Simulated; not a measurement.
Zr$_{2}$Rh, a known structure type with other elements, at an estimated volume

```xyz
6
Lattice="-3.2139 3.2139 2.8168 3.2139 -3.2139 2.8168 3.2139 3.2139 -2.8168" Properties=species:S:1:pos:R:3 pbc="T T T"
Rh    0.0000    0.0000    1.4084
Rh    0.0000    0.0000    4.2252
Zr    1.1107    4.3247    0.0000
Zr    2.1032    1.1107    0.0000
Zr    2.1032   -1.1107    2.8168
Zr    1.1107    2.1032    2.8168
```

The numbers come from plane-wave PAW DFT: PBE, no spin polarisation, 420 eV, 8×8×8 Γ-centred k points, fermi-dirac occupations (width 0.1 eV). Nothing was relaxed.

Is the cell too large or too small?

The pressure is 6.3 GPa (compression positive), so with the atoms held at these fractions the cell would first expand.

What do density and ELF say about some of the short contacts?

Rh–Zr at 2.76 Å: least valence density 0.32 e/Å³ and ELF 0.22 there. Rh–Rh at 2.82 Å: least valence density 0.34 e/Å³ and ELF 0.35 there. Zr–Zr at 3.14 Å: least valence density 0.18 e/Å³ and ELF 0.25 there. These are pseudo-fields; inside the PAW spheres they differ from the all-electron ones.

What is the formation energy?

-0.54 eV an atom against the elements' usual phases (free molecules for gases, crystals otherwise, with no correction for O₂ or N₂), so it is bound against them; other compounds may still compete. Relaxing would lower it.

Metal or insulator?

It is a metal, with about 7.3 states/eV a cell as the mean within 0.25 eV of the Fermi level, mostly Zr d (75 %) and Rh d (13 %).

Origin: a known structure type with other elements, at an estimated volume, so it need not be a known compound. Caveats: many states at the Fermi level without spin polarisation, so a magnetic state may lie lower.

Time and hardware: the run behind this (6 atoms in its input) took 57 s on one thread (processor not recorded). The program was a development build.
